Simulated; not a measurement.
**FeP: reading a single point**

```xyz
2
Lattice="0.0000 2.5172 2.5172 2.5172 0.0000 2.5172 2.5172 2.5172 0.0000" Properties=species:S:1:pos:R:3 pbc="T T T"
Fe    0.0000    0.0000    0.0000
P     2.5172    2.5172    2.5172
```

Level: PBE, with U_eff = 3.9 eV on Fe d (all-electron-ortho-atomic projectors), collinear spin; 420 eV; 8×8×8 Γ-centred mesh; fermi-dirac occupations (width 0.0297 eV); the program, fixed geometry.

Magnetic state (reached from a saved solution, and it need not be the lowest): Fe1 up.

- Electronic structure: It is a metal, with about 0.62 states/eV a cell as the mean within 0.25 eV of the Fermi level, mostly P p (74 %) and Fe d (16 %).
- Moments: Fe1 +3.30 μB of spin moment in Bader basins; net size 3.05 μB a cell.
- Forces: The forces vanish by the symmetry of the sites.
- Contacts: Fe–P at 2.52 Å: least valence density 0.35 e/Å³ and ELF 0.40 there. Both are smooth PAW fields, read partly inside the augmentation spheres.
- Stress: The pressure is -0.5 GPa (compression positive), so with the atoms held at these fractions the cell would first shrink. The principal stresses -1.8, -0.5, 0.8 GPa differ, so its shape would change too.
- Charges: Bader charges in e: Fe +0.81, P -0.81. In the mean Fe gives up most and P takes most.

Origin: a known structure type with other elements, at an estimated volume, so it need not be a known compound.

Cost: the run behind this (2 atoms in its input) took 69 s of wall time on one thread (processor not recorded). The program was a development build.
